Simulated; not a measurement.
A series in volume per atom on ThS

Plane-wave density functional theory, PAW datasets, Gaussian smearing 0.05 eV: one cell with all forces under 0.002 eV/angstrom; stress (xx yy zz yz xz xy) and pressure positive in compression; spin moments; energy counted from the lowest of this functional's runs near zero pressure. The results are calculated, by an electronic-structure code.

Cell of the first row (space group Fm-3m, No. 225):
```
cell vectors (Å)
   0.0000     2.8012     2.8012
   2.8012     0.0000     2.8012
   2.8012     2.8012     0.0000
atoms (fractions of the cell vectors)
Th  0.50000  0.50000  0.50000
S   0.00000  0.00000  0.00000
```

Settings of every row: functional PBEsol; exact exchange fraction 0; fraction rule fixed; exchange screening 0 Å⁻¹; dispersion D3(BJ); spin treatment none; moment partition spheres; spin axis none; wave cutoff 420 eV; k mesh 8x8x8; SCF start atoms; lower state search light; symmetry use detected.

Atom first moment, atom hubbard u: 0 on all atoms.

Limits: no spin-orbit coupling, which matters for these elements.

Limits of some rows: cell under large stress (row 7).

```csv
row,volume per atom (Å³),pressure (GPa),dispersion energy (meV per atom),energy above zero pressure cell (meV per atom)
1,21.98,0,-518,0
2,22.105,-0.79,-514.9,0.31
3,22.42,-2.66,-507.4,3.71
4,22.859,-5.04,-497.2,14.33
5,22.931,?,?,?
6,23.299,-7.17,-487.4,31.13
7,23.738,-9.08,-477.9,53.46
```

Question: what pressure and dispersion energy should row 5 give?

Worked fit of pressure. Take u = (V_r/V)^(2/3) − 1 with V_r = 22.64 Å³ an atom, which is twice the finite (Eulerian) strain; such expansions in the strain, on which the Birch-Murnaghan equation of state is built, carry the rest volume and the bulk modulus. The shown rows have u = 0.01992, 0.01607, 0.00653, -0.0064, -0.01895, -0.03108. Least squares give pressure = −3.883 + 183.97 × u + 542 × u² GPa; a straight line predicts inner rows, each left out in turn, worse (root mean square 0.15 against 0.0049 GPa). All shown rows lie on it to the printed digit. The withheld row has u = -0.00848, so the fit gives −3.883 + 183.97 × (-0.00848) + 542 × (-0.00848)² = -5.40 GPa.

The calculation gave -5.4 GPa. The fit meets it to the printed digit.

Worked fit of dispersion energy. Take u = (V_r/V)^(2/3) − 1 with V_r = 22.64 Å³ an atom, which is twice the finite (Eulerian) strain; such expansions in the strain, on which the Birch-Murnaghan equation of state is built, carry the rest volume and the bulk modulus. The shown rows have u = 0.01992, 0.01607, 0.00653, -0.0064, -0.01895, -0.03108. Least squares give dispersion energy = −502.25 − 787.1 × u − 131 × u² meV per atom. All shown rows lie on it to the printed digit. The withheld row has u = -0.00848, so the fit gives −502.25 − 787.1 × (-0.00848) − 131 × (-0.00848)² = -495.6 meV per atom.

The calculation gave -495.6 meV per atom. The fit meets it to the printed digit.

The other values of row 5: energy above zero pressure cell 16.65 meV per atom.

Run times: 7 timed runs behind this (inputs of 2 atoms) took 0.6 to 0.63 s of wall time each (median 0.62 s), on 4 threads of Arm Neoverse V1. Launch command: `dft run input.yaml --threads 4 --pin off --max-ram 6144MiB --backend cpu --events-out ev --progress --plain --runs-dir out`. The hosts were shared, and the program was a development build.
